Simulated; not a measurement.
**Zr3SnO8 (cubic fluorite sites, Cmmm) by several functionals**

All numbers come from an electronic-structure code. (Calculated; non-magnetic; the phase may be known or hypothetical.)

Zr3SnO8 on the sites of the cubic fluorite structure (relaxed group Cmmm), relaxed with r2SCAN. It is orthorhombic, Cmmm (No. 65); conventional cell a = 7.237 Å, b = 10.175 Å, c = 3.574 Å, 10.97 Å³ an atom. Sn is surrounded by 8 O at 2.19–2.20 Å; O is surrounded by 4 Zr at 2.20 Å; O is surrounded by 2 Sn at 2.19 Å and 2 Zr at 2.22 Å; Zr is surrounded by 8 O at 2.20–2.22 Å; O is surrounded by 1 Sn at 2.20 Å and 3 Zr at 2.20–2.22 Å.

```
CELL_PARAMETERS angstrom
3.61860 -5.08731 0.00000
3.61860 5.08731 0.00000
0.00000 0.00000 3.57448
ATOMIC_POSITIONS crystal
Sn 0.00000 0.00000 0.00000
O 0.37381 0.62619 0.50000
O 0.12361 0.87639 0.50000
Zr 0.50000 0.00000 0.50000
O 0.87592 0.62739 0.00000
O 0.62739 0.87592 0.00000
Zr 0.00000 0.50000 0.50000
O 0.37261 0.12408 0.00000
O 0.12408 0.37261 0.00000
Zr 0.50000 0.50000 0.00000
O 0.87639 0.12361 0.50000
O 0.62619 0.37381 0.50000
```

Band edges at fixed r2SCAN geometry:

| level | k mesh | gap (eV) | kind | edges | least direct gap (eV) |
| --- | --- | --- | --- | --- | --- |
| PBE | 4×4×8 | 2.25 | direct | T | 2.25 |
| PBE+SOC | 4×4×8 | 2.25 | direct | T | 2.25 |
| r2SCAN | 4×4×8 | 2.75 | direct | T | 2.75 |
| HSE06 | 4×4×4 | 3.71 | direct | T | 3.71 |
| PBE0 | 4×4×4 | 4.47 | direct | T | 4.47 |

PBE: smearing of 0.02 eV; the others have fixed occupations.
Wave cutoffs: 420 eV, 500 eV (r2SCAN).

With HSE06 the gap is 3.71 eV and direct, at T. Spin-orbit coupling changes the PBE gap by +0.003 eV, to 2.25 eV.

r2SCAN covers 34 % of the step from PBE to HSE06. For gaps to 0.1 eV, spin-orbit coupling (up to 0.01 eV here) can be left out. Among these functionals the gap stays direct.

On the PBEsol cell (a = 7.226 Å, b = 10.144 Å, c = 3.559 Å), with PBEsol: One optical level at Γ is imaginary (259i cm⁻¹, printed negative), so this structure is unstable at this level. The clamped-ion dielectric constant comes out as 5.76, 5.89 and 5.88 along x, y and z. Born charges, averaged over directions: Sn +4.66, O -2.89 to -2.54, Zr +5.72 e. The program notes that the ground state's band table doesn't vouch for all the bands that the response reads.

Only the levels marked +SOC include spin-orbit coupling.

The meshes of the hybrids are coarse, so their gaps aren't converged to the digits shown.

Time and hardware: 9 timed runs behind this took 8.4 to 99 s of wall time each (median 14 s), on one NVIDIA H100 GPU, with 2 threads of AMD EPYC 7R13 (Zen 3). Of these: PBEsol relaxation, 8.4 s; r2SCAN single point, 14 s; PBE band structure, 14 s; PBE relaxation, 17 s; PBE0 single point, 74 s; HSE06 single point, 99 s. This isn't a like-for-like benchmark. The hosts were shared, and the program was a development build.
